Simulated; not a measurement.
CSiFF (chair-type functionalised monolayer) at its r2SCAN geometry, run at 4 levels of theory. Note: simulated data, non-magnetic, for a generated structure that need not be the stable one.

The LDA input:
```yaml
crystal:
  lattice:
    - [3.1376357871, 0.0, 0.0]
    - [-1.5688178935, 2.7172722995, 0.0]
    - [0.0, 0.0, 30.395866664]
  atoms:
    - { symbol: C, position: [0.3333333333, 0.6666666667, 0.337106017] }
    - { symbol: Si, position: [0.6666666667, 0.3333333333, 0.3186464161] }
    - { symbol: F, position: [0.3333333333, 0.6666666667, 0.3841507791] }
    - { symbol: F, position: [0.6666666667, 0.3333333333, 0.2664750674] }
  periodic: [true, true, false]
kpoints:
  mp_grid: { grid: [12, 12, 1] }
  band_path:
    path: [[0.0, 0.0, 0.0], [0.5, 0.0, 0.0], [0.3333333333, 0.3333333333, 0.0]]
    npoints: 1
hamiltonian:
  xc: lda
scf:
  occupations: { method: fixed }
  n_extra_bands: 5
output:
  forces: true
  stress: true
  eigenvalues: true
```

Main results, then, where recorded, the levels near the gap in eV from the Fermi energy (columns number the bands from 0), one row a point of the path (Γ, M, K):
```
Crystal: 4 atoms, lattice volume = 259.149 Å³
Symmetry: 6 space group operations
Space group: P3m1 (ITA 156)
```
```
Basis set: ecut = 420 eV, 5021 PW (Γ)
k-points: 19 of 144 (time reversal used)
SCF 1 converged in 9 iterations: F = -2438.763799 eV  dr2 = 3.44e-9
Free energy (F): -2438.763799 eV
Fermi energy:    -7.738198 eV
--- Forces (eV/Å), atoms counted from 1 ---
  atom   1  C       0.00000      0.00000      0.50788
  atom   2  Si      0.00000      0.00000    -0.00481
  atom   3  F       0.00000      0.00000    -0.60401
  atom   4  F       0.00000      0.00000      0.10153
--- 2D stress c σ (N/m, compression-positive) ---
       -1.155831       0.000000       0.000000
        0.000000      -1.155831       0.000000
        0.000000       0.000000       0.000000
  P = ½ c Tr σ = -1.1558 N/m
```
```tsv
band_7	band_8	band_9	band_10	band_11	band_12	band_13
-4.160	-4.160	0.000	0.000	1.723	5.810	7.369
-4.664	-4.367	-3.231	-1.014	3.508	5.916	7.305
-5.001	-4.308	-2.882	-2.501	6.220	7.018	7.501
```

With LDA the gap is 1.72 eV and direct, at Γ.

Task: Another run on the same cell gave
```
Basis set: ecut = 420 eV, 5021 PW (Γ)
k-points: 7 of 36 (time reversal used)
SCF 1 stopped early in 5 iterations: F = -2503.184200 eV  dr2 = 2.11e-5
SCF 2 stopped early in 7 iterations: F = -2503.317341 eV  dr2 = 3.23e-7
hybrid outer 1: dexx = +8.004e-3 eV, tail = 1.18e-5 eV
SCF 3 converged in 6 iterations: F = -2503.317483 eV  dr2 = 8.57e-10
hybrid outer 2: dexx = +2.059e-7 eV, tail = 8.01e-9 eV, Δε = 1.37e-3 eV, ΔF = 1.41e-2 eV/Å
SCF 4 converged in 2 iterations: F = -2503.317483 eV  dr2 = 6.96e-11
hybrid outer 3: dexx = +2.067e-10 eV, tail = 1.54e-10 eV, Δε = 3.92e-5 eV, ΔF = 2.17e-4 eV/Å
Free energy (F): -2503.317483 eV
Fermi energy:    -8.506246 eV
--- Forces (eV/Å), atoms counted from 1 ---
  atom   1  C       0.00000      0.00000      0.46364
  atom   2  Si      0.00000      0.00000    -0.09329
  atom   3  F       0.00000      0.00000    -0.49748
  atom   4  F       0.00000      0.00000      0.12713
--- 2D stress c σ (N/m, compression-positive) ---
        0.366195       0.000000       0.000000
        0.000000       0.366195       0.000000
        0.000000       0.000000       0.000000
  P = ½ c Tr σ = 0.3662 N/m
```
```tsv
band_7	band_8	band_9	band_10	band_11	band_12	band_13
-4.918	-4.918	0.000	0.000	3.363	7.371	8.356
-5.219	-5.130	-3.808	-1.197	4.995	7.785	9.153
-5.739	-4.898	-3.427	-2.952	8.212	8.739	9.398
```
Which level of theory and mesh gave it?

Result: It is HSE06, judged by the exchange loop and the size of the gap (a near hybrid could fit too), on 6×6×1; the blocks that differ from the first input, but for the band path:
```yaml
kpoints:
  mp_grid: { grid: [6, 6, 1] }
hamiltonian:
  xc: hse06
```
With HSE06 the gap is 3.36 eV and direct, at Γ. The mean stress, +0.4 N/m, is small, and the program warns that its thresholds are loose for a hybrid's stress.

Task: Another run on the same cell gave
```
Basis set: ecut = 420 eV, 5021 PW (Γ)
k-points: 7 of 36 (time reversal used)
SCF 1 stopped early in 5 iterations: F = -2503.184575 eV  dr2 = 2.10e-5
SCF 2 stopped early in 7 iterations: F = -2503.760961 eV  dr2 = 8.89e-7
hybrid outer 1: dexx = +1.087e-2 eV, tail = 1.60e-5 eV
SCF 3 converged in 6 iterations: F = -2503.761169 eV  dr2 = 1.97e-10
hybrid outer 2: dexx = +3.615e-7 eV, tail = 8.49e-9 eV, Δε = 1.31e-3 eV, ΔF = 1.27e-2 eV/Å
SCF 4 converged in 2 iterations: F = -2503.761169 eV  dr2 = 9.62e-11
hybrid outer 3: dexx = +2.618e-10 eV, tail = 2.12e-10 eV, Δε = 5.66e-5 eV, ΔF = 1.52e-4 eV/Å
Free energy (F): -2503.761169 eV
Fermi energy:    -8.900647 eV
--- Forces (eV/Å), atoms counted from 1 ---
  atom   1  C       0.00000      0.00000      0.44425
  atom   2  Si      0.00000      0.00000    -0.08774
  atom   3  F       0.00000      0.00000    -0.48857
  atom   4  F       0.00000      0.00000      0.13212
--- 2D stress c σ (N/m, compression-positive) ---
        0.308953       0.000000       0.000000
        0.000000       0.308953       0.000000
        0.000000       0.000000       0.000000
  P = ½ c Tr σ = 0.3090 N/m
```
```tsv
band_7	band_8	band_9	band_10	band_11	band_12	band_13
-4.940	-4.940	0.000	0.000	4.117	8.108	8.903
-5.241	-5.155	-3.833	-1.204	5.747	8.562	9.922
-5.769	-4.918	-3.452	-2.977	8.993	9.511	10.174
```
Which level of theory and mesh gave it?

Result: It is PBE0, judged by the exchange loop and the size of the gap (a near hybrid could fit too), on 6×6×1; the blocks that differ from the first input, but for the band path:
```yaml
kpoints:
  mp_grid: { grid: [6, 6, 1] }
hamiltonian:
  xc: pbe0
```
With PBE0 the gap is 4.12 eV and direct, at Γ. The mean stress, +0.3 N/m, is small, and the program warns that its thresholds are loose for a hybrid's stress.

r2SCAN0. Against the first input these blocks differ (the band path and keys that only write files left aside):
```yaml
kpoints:
  mp_grid: { grid: [6, 6, 1] }
hamiltonian:
  xc: r2scan0
```

```
Basis set: ecut = 500 eV, 6579 PW (Γ)
k-points: 7 of 36 (time reversal used)
SCF 1 stopped early in 5 iterations: F = -2510.172300 eV  dr2 = 5.17e-5
Exchange kernel: α = 0.2500, full range, Wigner–Seitz truncation, v(0) = 14760.6777 eV·Å³, q-mesh 6×6×1
SCF 2 stopped early in 7 iterations: F = -2509.015404 eV  dr2 = 1.02e-6
hybrid outer 1: dexx = +5.230e-3 eV, tail = 6.03e-6 eV
SCF 3 converged in 4 iterations: F = -2509.015479 eV  dr2 = 1.37e-9
hybrid outer 2: dexx = +1.187e-7 eV, tail = 6.07e-9 eV, Δε = 5.66e-4 eV, ΔF = 9.31e-3 eV/Å
SCF 4 converged in 2 iterations: F = -2509.015479 eV  dr2 = 3.95e-10
hybrid outer 3: dexx = +2.434e-10 eV, tail = 9.11e-10 eV, Δε = 9.12e-5 eV, ΔF = 9.58e-5 eV/Å
Free energy (F): -2509.015479 eV
Fermi energy:    -9.092622 eV
--- Forces (eV/Å), atoms counted from 1 ---
  atom   1  C       0.00000      0.00000      0.37686
  atom   2  Si      0.00000      0.00000    -0.25102
  atom   3  F       0.00000      0.00000    -0.62018
  atom   4  F       0.00000      0.00000      0.49431
--- 2D stress c σ (N/m, compression-positive) ---
       -0.699108       0.000000       0.000000
        0.000000      -0.699108       0.000000
        0.000000       0.000000       0.000000
  P = ½ c Tr σ = -0.6991 N/m
```
```tsv
band_7	band_8	band_9	band_10	band_11	band_12	band_13
-5.197	-5.197	0.000	0.000	4.341	8.490	9.265
-5.439	-5.411	-3.996	-1.258	5.997	8.884	10.338
-6.022	-5.129	-3.595	-3.111	9.320	9.866	10.582
```

With r2SCAN0 the gap is 4.34 eV and direct, at Γ. The mean in-plane stress at these positions is -0.7 N/m, compression counted positive. The stress of a hybrid is loosely converged here.

Small level splittings and stresses of the hybrids carry the error of their coarser meshes.

Totals of different functionals can't be compared.

The meshes of the hybrids are coarse, so their gaps aren't converged to the digits shown.

Wall-clock times with 4 atoms in the input: LDA single point, 3.3 s; PBE band structure, 4.3 s; PBE relaxation, 22 s; r2SCAN relaxation, 25 s; PBE0 single point, 62 s; HSE06 single point, 64 s; r2SCAN0 single point, 1.7 min. They ran on 4 threads of Arm Neoverse V2. Launch command: `dft run input.yaml --threads 4 --pin off --max-ram 5529MiB --backend cpu --events-out ev --progress --plain --runs-dir out`. Each time covers all that its run computed. The hosts were shared with other jobs. The program was a development build.
